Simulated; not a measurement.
All numbers below come from DFT PBE, scalar-relativistic, plane waves, PAW. All cells share a 420 eV cutoff and Γ-centred k meshes spaced at most about 0.3 Å⁻¹ (about 0.25 or finer for metals, 2π included). Spin is collinear in cells that carry moments; the others ran without spin or lost their moments.

Each guess is relaxed in cell and atoms at zero pressure, on a coarse mesh first where it starts far from rest and then on a converged one. The steps can't lower the symmetry of the start, but it can rise. Energies are static (0 K, no zero-point motion).

Two unrelaxed guesses for Sc₂AlAs₃:

A.

```yaml
crystal:
  lattice:
    - [4.28698, 0.00000, 0.00000]
    - [0.00000, 4.28698, 0.00000]
    - [0.00000, 0.00000, 7.90173]
  atoms:
    - { symbol: Sc, position: [0.50000, 0.50000, 0.20816] }
    - { symbol: Sc, position: [0.50000, 0.50000, 0.79184] }
    - { symbol: Al, position: [0.00000, 0.00000, 0.00000] }
    - { symbol: As, position: [0.50000, 0.00000, 0.00000] }
    - { symbol: As, position: [0.00000, 0.50000, 0.00000] }
    - { symbol: As, position: [0.50000, 0.50000, 0.50000] }
```

B.

```yaml
crystal:
  lattice:
    - [5.07761, 0.00000, 0.00000]
    - [-2.53880, 4.39734, 0.00000]
    - [0.00000, 0.00000, 5.54904]
  atoms:
    - { symbol: Sc, position: [0.33333, 0.66667, 0.00000] }
    - { symbol: Sc, position: [0.66667, 0.33333, 0.00000] }
    - { symbol: Al, position: [0.00000, 0.00000, 0.50000] }
    - { symbol: As, position: [0.33333, 0.66667, 0.50000] }
    - { symbol: As, position: [0.66667, 0.33333, 0.50000] }
    - { symbol: As, position: [0.00000, 0.00000, 0.00000] }
```

Problem. Which guess leads to the lower structure, and by how much?

Solution. B ends lower, by 52 meV/atom. A: P4/mmm at 24.2 Å³/atom → P4/mmm at 32.7 Å³/atom; B: P6/mmm at 20.6 Å³/atom → P6/mmm at 20.3 Å³/atom. Counting As atoms around Al and Sc (those within 1.25 times the shortest such distance or 1.15 times the sum of covalent radii, 1.27 where that leaves under three; a plus sign parts nearer from farther groups), the end of A has Sc 1+4, Al 4 and the end of B has Sc 5, Al 8. End of A. Conventional cell: a = 4.983 Å, c = 7.908 Å. Sc has 1 As at 2.47 Å, 4 As at 2.90 Å and 1 Sc at 2.97 Å; around Al lie 4 As at 2.49 Å; As on a site of symmetry mmm has 2 Al at 2.49 Å and 4 Sc at 2.90 Å; 1 more site not described. End of B. Conventional cell: a = 5.062 Å, c = 5.492 Å. Sc is surrounded by 2 As at 2.75 Å, 3 As at 2.92 Å and 3 Sc at 2.92 Å; Al is surrounded by 2 As at 2.75 Å and 6 As at 2.92 Å; As on a site of symmetry -6m2 has 2 Sc at 2.75 Å, 3 Al at 2.92 Å and 3 As at 2.92 Å; 1 more site not described.

Ends held by symmetry can be saddle points. Neither end is the lowest form computed: that has space group P-4m2 (No. 115) and lies 0.49 eV/atom below the better end. Another magnetic order may lie lower. Some types were kept out of the candidates beforehand, so the set may lack a known form.
